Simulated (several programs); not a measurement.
# What each method gives for CaClBr (Janus 1T monolayer)

CaClBr as a Janus 1T monolayer, relaxed with r2SCAN in the unnamed code, was computed with several methods. The sheet's in-plane cell has a = 4.174 Å, b = 4.174 Å (γ = 120.0°), and its outermost atoms lie 2.96 Å apart along the normal. Around Ca lie 3 Cl at 2.77 Å and 3 Br at 2.89 Å; around Cl lie 3 Ca at 2.77 Å; around Br lie 3 Ca at 2.89 Å. Note: simulated data, non-magnetic, for a generated structure that need not be the stable one.

```yaml
crystal:
  lattice:
    - [4.17355, 0.00000, 0.00000]
    - [-2.08678, 3.61440, 0.00000]
    - [0.00000, 0.00000, 30.42978]
  atoms:
    - { symbol: Ca, position: [0.00000, 0.00000, 0.29842] }
    - { symbol: Cl, position: [0.33333, 0.66667, 0.34301] }
    - { symbol: Br, position: [0.66667, 0.33333, 0.24585] }
```
The sheet repeats along a and b alone.

Gaps and times are for a single point on this cell. Times are rough, from shared hosts (AMD EPYC 7R43 64-Core Processor; Intel Xeon Platinum 8488C), and each method has its own mesh and cell size. PM6 (MOPAC), PM7 (MOPAC), GFN1-xTB (tblite), GFN2-xTB (tblite) treat a cluster of cells at its zone centre, which samples few k points: where these miss a band edge, the gap comes out too large for that reason alone. Gaps from k meshes are read at a limited set of points (mesh, symmetry points, PBE's band edges), so each method's own least gap may be somewhat smaller. xTB and the PM methods were fitted mostly to molecules, and can miss a solid's gap by electronvolts. Minimal bases can be far off for gaps. Times of the plane-wave rungs are withheld (a dash), since they come from other jobs, hosts and meshes; the meshes of hybrids and Hartree-Fock don't converge their gaps to the digits shown. d marks a direct gap, i an indirect one (no mark: not told apart), a dash a value that wasn't computed or didn't pass its checks.

```
                          method              kind  gap (eV)  atoms computed  processor time
                     PM7 (MOPAC)    semi-empirical      7.87         cluster               –
                     PM6 (MOPAC)    semi-empirical      8.79         cluster               –
               GFN1-xTB (tblite)     tight binding      3.65         cluster               –
               GFN2-xTB (tblite)     tight binding      6.15         cluster               –
light PBE (260 eV, its own mesh)  light plane-wave    5.24 i               3           3.2 s
                             PBE         semilocal    5.21 i               3               –
          PBE/single zeta (GPAW)       small basis    5.36 i               3               –
                             LDA         semilocal    4.99 i               3               –
                          r2SCAN         semilocal    5.77 i               3               –
                         PBE+SOC         semilocal    5.06 i               3               –
                           HSE06            hybrid    6.64 i               3               –
                            PBE0            hybrid    7.39 i               3               –
                         r2SCANh            hybrid    6.56 i               3               –
                         r2SCAN0            hybrid    7.73 i               3               –
                       HSE06+SOC            hybrid    6.48 i               3               –
```

Against HSE06 (6.64 eV) the nearest gap at the points sampled is that of r2SCANh (-0.08 eV) and the farthest that of GFN1-xTB (tblite) (-2.99 eV). HSE06 is only a yardstick of convenience: for gaps this wide it usually falls short of measured ones, so a larger value can be the better one.

Runs without a result: GLLB-SC (GPAW) (single point).

Only the rows marked +SOC include spin-orbit coupling.
